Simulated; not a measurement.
input.yaml

```yaml
crystal:
  lattice:
    - [14.0, 0.0, 0.0]
    - [0.0, 14.4, 0.0]
    - [0.0, 0.0, 14.8]
  atoms:
    - { symbol: Ni, position: [0.5, 0.5, 0.5], spin: 2.0 }
  symmetry: { detect: false, time_reversal: true }
hamiltonian:
  xc: r2scan
  pseudopotentials:
    kind: paw
    paw:
      Ni: "pseudopotentials/Ni.paw"
basis:
  ecutwfc: 500
  fft_grid_basis: typed
kpoints:
  mp_grid: { grid: [1, 1, 1], shift: [0, 0, 0] }
magnetization:
  spin_polarized: true
scf:
  occupations: { method: fermi_dirac, width: 0.01 }
```

Output

```
Engine: dft, aarch64-unknown-linux-gnu
Pseudopotentials: kind: paw
Pseudopotential: Ni, paw, valence charge 18, recommended cutoff 500 eV (meta_gga) 
Functional definition: r2SCAN
  parameter k0 = 0.174
  parameter k1 = 0.065
  parameter a1 = 4.9479
  exchange = r2scan_x(k0 = k0, k1 = k1, a1 = a1)
  correlation = r2scan_c
Crystal: 1 atoms, lattice volume = 2983.680 Å³
Basis set: ecut = 500 eV, 75747 PW (Γ), exchange–correlation on 432×432×432 points (64 copies of the dense FFT grid, shifted against one another)
Bands: 14, of which v1, the nominal top of the filled ones, is band 9 counted from 1 (8 counted from 0)
Symmetry: 1 space group operations
k-points: 1
Non-local potential: Ni, projectors of the file, l = 0: 3, l = 1: 2, l = 2: 3, l = 3: 1
PAW form: soft (Blöchl's): semilocal exchange-correlation on the pseudo side does not see the compensation charge
PAW frozen core: Ni, regenerated for the run's functional (the file was generated under x = pbe(κ = 0.804, μ = 0.2195149727645171), c = pbe(β = 0.06672455060314922))
PAW one-centre angular grid: Ni, 590 points (default); XC on 160 Gauss nodes
Initial density: superposition of atomic densities (neutral atoms: chi_scale 0, normalization atom)
Starting moments: Σ|m| = 2 μB on 1 of 1 site
Initial wavefunctions: pseudopotential atomic-orbital guess
Functional: x = r2scan, c = r2scan; τ floored in thin density (d = 2e-4 eV/Å³)
SCF iter   1: F=—  HF=-5838.762541 eV  |F-HF|=—  |Δ(HF+E_count)|=         —  Δρ=9.81e-3 (↑1.95e-3 ↓9.81e-3)  dr2=2.87e0  dr2_τ=5.45e-3  dr2_m=4.25e-1  M=2.000 μB ∫|m|=2.002 μB  β_m=1.00  ethr=3.10e-3  ⟨swp⟩=7.0  Hψ=202  notcnv=0
Mixer restart at iter 1: flushing history
SCF iter   2: F=—  HF=-5839.018735 eV  |F-HF|=—  |Δ(HF+E_count)|=   2.56e-1  Δρ=9.35e-4 (↑9.35e-4 ↓6.28e-4)  dr2=5.71e-2  dr2_τ=4.61e-3  dr2_m=8.25e-3  M=2.000 μB ∫|m|=2.002 μB  β_m=1.00  ethr=3.10e-3  ⟨swp⟩=3.5  Hψ=80  notcnv=0  κ⁻¹=1.0e0(r=1)
spin=Collinear: Resta preconditioning applied to the charge; magnetization (m = ρ↑ − ρ↓) channel mixes plain (no charge-response kernel on spin).
SCF iter   3: F=—  HF=-5841.686292 eV  |F-HF|=—  |Δ(HF+E_count)|=         —  Δρ=8.33e-3 (↑3.84e-4 ↓8.33e-3)  dr2=3.67e-1  dr2_τ=8.18e-3  dr2_m=4.85e-1  M=2.000 μB ∫|m|=2.030 μB  β_m=1.00  ethr=3.17e-4  ⟨swp⟩=4.0  Hψ=72  notcnv=0  κ⁻¹=1.0e0(r=1)
SCF iter   4: F=—  HF=-5840.506878 eV  |F-HF|=—  |Δ(HF+E_count)|=    1.18e0  Δρ=1.45e-3 (↑2.81e-4 ↓1.45e-3)  dr2=5.65e-2  dr2_τ=3.98e-4  dr2_m=1.62e-2  M=2.000 μB ∫|m|=2.056 μB  β_m=1.00  ethr=2.78e-4  ⟨swp⟩=5.5  Hψ=90  notcnv=0  κ⁻¹=1.0e0(r=1)
SCF iter   5: F=—  HF=-5840.603046 eV  |F-HF|=—  |Δ(HF+E_count)|=   9.62e-2  Δρ=8.11e-4 (↑3.59e-4 ↓8.11e-4)  dr2=3.65e-2  dr2_τ=2.37e-4  dr2_m=2.20e-3  M=2.000 μB ∫|m|=2.091 μB  β_m=1.00  ethr=2.78e-4  ⟨swp⟩=5.0  Hψ=78  notcnv=0  defer=1  κ⁻¹=5.5e-3(r=2)
...
SCF iter  29: F=—  HF=-5840.637257 eV  |F-HF|=—  |Δ(HF+E_count)|=   2.13e-5  Δρ=4.90e-6 (↑8.75e-7 ↓4.90e-6)  dr2=2.66e-7  dr2_τ=1.24e-9  dr2_m=1.66e-7  M=2.000 μB ∫|m|=2.064 μB  ethr=2.38e-9  ⟨swp⟩=2.0  Hψ=123  notcnv=0
Mixer restart at iter 29: flushing history
iteration 29: the SCF's residuals had fallen too slowly under its mixing. It goes on by minimising its free energy, and can end on another state than longer mixing would; under `scf.algorithm: density_mixing` no SCF does so, but by `scf.convergence.dm_fallback`
SCF iter  30: F=—  HF=-5840.637277 eV  |F-HF|=—  |Δ(HF+E_count)|=   2.00e-5  Δρ=4.80e-6 (↑4.80e-6 ↓3.25e-6)  dr2=1.05e-6  dr2_τ=1.71e-9  dr2_m=2.32e-8  M=2.000 μB ∫|m|=2.064 μB  ethr=1.48e-9  ⟨swp⟩=8.0  Hψ=251  notcnv=0
SCF iter  31: F=—  HF=-5840.637277 eV  |F-HF|=—  |Δ(HF+E_count)|=   6.17e-7  Δρ=1.76e-6 (↑1.65e-6 ↓1.76e-6)  dr2=6.57e-8  dr2_τ=5.11e-10  dr2_m=5.18e-8  M=2.000 μB ∫|m|=2.064 μB  ethr=5.56e-10  ⟨swp⟩=5.0  Hψ=135  notcnv=0
SCF iter  32: F=-5840.637278 eV  HF=-5840.637278 eV  |F-HF|=9.28e-9  |Δ(HF+E_count)|=   4.03e-7  Δρ=5.30e-7 (↑5.30e-7 ↓4.01e-7)  dr2=9.03e-9  dr2_τ=3.82e-10  dr2_m=1.60e-9  M=2.000 μB ∫|m|=2.064 μB  ethr=3.65e-10  ⟨swp⟩=4.0  Hψ=132  notcnv=0
SCF iter  33: F=-5840.637278 eV  HF=-5840.637278 eV  |F-HF|=9.20e-9  |Δ(HF+E_count)|=  6.37e-12  Δρ=5.29e-7 (↑5.29e-7 ↓4.01e-7)  dr2=9.01e-9  dr2_τ=3.86e-10  dr2_m=1.60e-9  M=2.000 μB ∫|m|=2.064 μB  ethr=5.02e-11  ⟨swp⟩=1.5  Hψ=98  notcnv=0
SCF 1 converged in 33 iterations: F = -5840.637278 eV  dr2 = 9.01e-9
at 1 of the mixer's solves, the last at iteration 17, it left a direction of its history that read negative out of its fit and stepped the other way along it
WARN: iteration 33: the free energy's least curvature, by which a run leaves a close that is no minimum, was not read, or the SCF from beside it or across a barrier not made, at this close: the run had been asked to end by then. Run the deck again, in a run directory of its own, to have that done
SCF converged after 33 iterations
Stability not told: the SCF's own minimisation came to no verdict on its close, and a probe of this close did not settle it; the lowest value that the minimisation read is 2.0e-2 (residual 1.9e-3): no lower mode is shown, and none is ruled out
Magnetization: 2.0000 μB (10.0000 up, 8.0000 down)
Absolute magnetization: 2.0633 μB (∫|ρ↑−ρ↓|, with the PAW one-centre terms)
Spin contamination: 0.0074 ħ² per cell (⟨S²⟩ above its minimum at these occupations)
Per-site moments (μB) at R_I (Å): [(2.000002958047606, 5.775)]
Free energy (F): -5840.637278 eV
Harris-Foulkes:  -5840.637278 eV  (|F-HF|=9.20e-9)
Internal energy: -5840.637278 eV  (E = F + TS)
E sigma→0 (E₀):  -5840.637278 eV
Fermi energy:    -4.491027 eV
--- Per-component energies (eV) ---
  E_band       = -717.458022
  E_kinetic    = 273.121446
  E_local      = -8191.584001  (includes V_loc(G=0)·N_el)
  E_nonlocal   = 649.273082
  E_hartree    = 3609.935730
  E_xc         = -71.727890
  E_vxc        = -108.684310  (∫ρ·V_xc dr)
  E_paw        = -1649.967290  (= ΣΔE_a)
  E_vpaw       = -569.337654  (= ΣTr[D̂ρ^β])
  E_aug_tail   = 0.000233  (compensation charges beyond the density's cutoff)
  E_vtau       = 9.884404  (kinetic-family band-sum trace: ∫τ·v_τ [+ j·A + Jᵃ·Aᵃ] dr)
  E_ewald      = -459.388518
  E_core_change = -0.300069  (= ΣΔE_core)
  E_smearing   = -0.000000  (= −TS)
  E_closure    = -0.000000  (closes the sum)
  Σ components = -5840.637278   (vs F -5840.637278, Δ=0.00e0)
--- Band table (eV) ---
  k-point 0 ↑: bands = ["-113.2284", "-72.7110", "-71.9481", "-71.7280", "-8.8901", "-7.9692", "-7.4542", "-7.4031", "-7.1430", "-5.5203", "-0.9058", "-0.7726", "-0.4121", "0.1645"]
  k-point 0 ↓: bands = ["-110.5453", "-69.7220", "-69.5081", "-69.4371", "-6.7467", "-6.5620", "-6.0652", "-4.8761", "-4.1059", "-3.8669", "-0.4913", "-0.2287", "0.0366", "0.1320"]
Error: SIGTERM received: cancelled ahead of the end of the searches for a lower state and the checks behind the self-consistent cycle: the result that stood is reported, with what was made of it, and may lie above the state on which the run would have ended. A resume of goes on from the state saved last, or from a result that was left at `state.next`, and makes the searches and checks that nothing else bars: give the resume the same folder of runs
Name the folder of runs with --runs-dir
```

The run was cut off at its time limit.

The run behind this was stopped at its time limit after 15 min of wall time on 4 threads of Arm Neoverse V1, with a peak memory of 5.6 GiB. Command: `dft run input.yaml --threads 4 --pin off --max-ram 10240MiB --backend cpu --events-out ev --progress --plain --runs-dir out`. The host was shared, so the time is rough. The program was a development build.
